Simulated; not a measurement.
Cu Kα1 powder pattern (kinematic, no thermal factors).
2θ (°) (relative intensity): 14.88 (3), 22.40 (3), 30.02 (17), 30.53 (32), 31.46 (3), 34.12 (3), 38.20 (6), 43.35 (100), 43.72 (51), 49.66 (1), 53.90 (1), 53.94 (12), 62.39 (7), 63.22 (1), 63.55 (16), 71.05 (5), 71.83 (2), 71.86 (5), 72.13 (5), 76.62 (1), 79.27 (13), 80.06 (30), 88.02 (1)

The pattern is computed from a structure relaxed with DFT PBE, scalar-relativistic, plane waves, PAW. No spin polarisation. Its elements are Al, Ni, Pd.

Question: Give the structure.

Answer: Al4Ni3Pd.
Space group P4/mmm (No. 123). a = 2.926 Å, b = 2.926 Å, c = 11.897 Å, α = 90.00°, β = 90.00°, γ = 90.00°
```
atom  site  symmetry       x       y       z
  Al    2g       4mm  0.0000  0.0000  0.8799
  Al    2g       4mm  0.0000  0.0000  0.3598
  Ni    1c     4/mmm  0.5000  0.5000  0.0000
  Ni    2h       4mm  0.5000  0.5000  0.2397
  Pd    1d     4/mmm  0.5000  0.5000  0.5000
```

A pattern alone doesn't exclude other cells with like lines; this is the one computed.

The cell was found from a structure generator's guess, not taken from experiment.

Wall times with 8 atoms in the input, where recorded: PBE cell relaxation, 2.2 min; PBE single point, 2.2 min. They ran on one thread of Arm Neoverse V2. This isn't a like-for-like benchmark. The hosts were shared, so the times are rough. The program was a development build.
